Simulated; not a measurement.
Structures of Cd3Fe: which is lowest?

Plane-wave DFT with scalar-relativistic PAW potentials, cutoff 420 eV, Γ-centred meshes chosen by cell and gap, Gaussian smearing with energies taken to zero width. Every cell was relaxed (cell and atoms) in a run of its own, within the symmetry of its start. Functional: PBE.

Relaxed structures (starts from databases or built by putting these elements on another compound's sites):
A. Fm-3m, 4 atoms in the computed cell, a = 6.724 Å; sites (symmetry × multiplicity) Cd -43m × 8 + m-3m × 4, Fe m-3m × 4; start: built
B. Pm-3m, 4 atoms in the computed cell, a = 4.214 Å; sites (symmetry × multiplicity) Cd 4/mm.m × 3, Fe m-3m × 1; start: built

**Question.** Rank them by energy. Could pressure change the order?

**Answer.**
| structure | group | E − E(lowest) (meV/atom) | V (Å³/atom) | gap on mesh (eV) |
| --- | --- | --- | --- | --- |
| B | Pm-3m | 0.0 | 18.71 | 0.00 |
| A | Fm-3m | 82 | 19.00 | 0.00 |

B is lowest, 82 meV/atom under A. The lowest is also the densest of these, so pressure wouldn't bring one of the others in at first order. Other structures may lie lower than all of these, and vibrations aren't counted.

Only parallel moments were tried here. Magnetic cells started from one order each; another order can shift an energy by tens of meV per atom.

Of two timed runs behind this (PBE cell relaxation; inputs of 4 atoms), the shorter took 2.7 min of wall time and the longer 3 min, on one thread of Arm Neoverse V1. Launch command: `dft run input.yaml --threads 1 --pin off --max-ram 2560MiB --backend cpu --events-out ev --progress --plain --runs-dir out`. The hosts were shared, so the times are rough. The program was a development build.
